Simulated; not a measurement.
These are results of an electronic-structure code, DFT PBE, scalar-relativistic, plane waves, PAW, and for the lanthanide a 4f-in-core norm-conserving potential, not measurements. Settings: cutoff 630 eV, Γ-centred meshes spaced at most about 0.3 Å⁻¹, and about 0.25 Å⁻¹ or finer for metals (2π included), Gaussian smearing. No spin polarisation.

Temperature and zero-point effects are left out.

Task: Order these relaxed structures of DySb2S3 by energy, lowest first, with the energy over the lowest of them.
A.

```cif
data_structure
_symmetry_space_group_name_H-M 'Cmmm'
_symmetry_Int_Tables_number 65
_cell_length_a 3.6011
_cell_length_b 18.3219
_cell_length_c 4.1583
_cell_angle_alpha 90.000
_cell_angle_beta 90.000
_cell_angle_gamma 90.000
_cell_volume 274.37
loop_
_atom_site_label
_atom_site_type_symbol
_atom_site_symmetry_multiplicity
_atom_site_Wyckoff_symbol
_atom_site_fract_x
_atom_site_fract_y
_atom_site_fract_z
_atom_site_occupancy
Dy1 Dy 2 a 0.00000 0.00000 0.00000 1
Sb1 Sb 4 j 0.00000 0.82491 0.50000 1
S1 S 2 c 0.50000 0.00000 0.50000 1
S2 S 4 i 0.00000 0.64071 0.00000 1
```

B.

```cif
data_structure
_symmetry_space_group_name_H-M 'Immm'
_symmetry_Int_Tables_number 71
_cell_length_a 5.3241
_cell_length_b 6.4793
_cell_length_c 8.9378
_cell_angle_alpha 90.000
_cell_angle_beta 90.000
_cell_angle_gamma 90.000
_cell_volume 308.32
loop_
_atom_site_label
_atom_site_type_symbol
_atom_site_symmetry_multiplicity
_atom_site_Wyckoff_symbol
_atom_site_fract_x
_atom_site_fract_y
_atom_site_fract_z
_atom_site_occupancy
Dy1 Dy 2 b 0.50000 0.00000 0.00000 1
Sb1 Sb 4 i 0.50000 0.50000 0.83063 1
S1 S 4 j 0.00000 0.50000 0.79557 1
S2 S 2 a 0.00000 0.00000 0.00000 1
```

Result: A (0 meV/atom), B (114 meV/atom). Forms: A Cmmm; B Immm. Counting S or Sb atoms around Dy (for each partner element, those within 1.25 times its shortest distance or 1.15 times the sum of covalent radii, where it is the nearest in units of that sum or under 1.3; a plus sign parts groups by distance over the sum of covalent radii): A has Dy 4+8; B has Dy 4+8. B holds Sb–Sb pairs (shortest 3.03 Å); in A the shortest Sb–Sb distance is 3.28 Å, near bonding range too. Both come from invented guesses.

Spin–orbit coupling, which can matter for Sb, is left out. In Cmmm, Immm an odd number of valence electrons (the lanthanide is held trivalent, its 4f shell in the core) allows no gap without spin; another valence of the lanthanide, a larger cell or a magnetic state could open one. Cells relaxed within their symmetry can be saddle points. Some candidate types were left out of the draw beforehand, so a known form may be missing.

The lanthanide is trivalent by construction, without f bands, f moments or other valences.
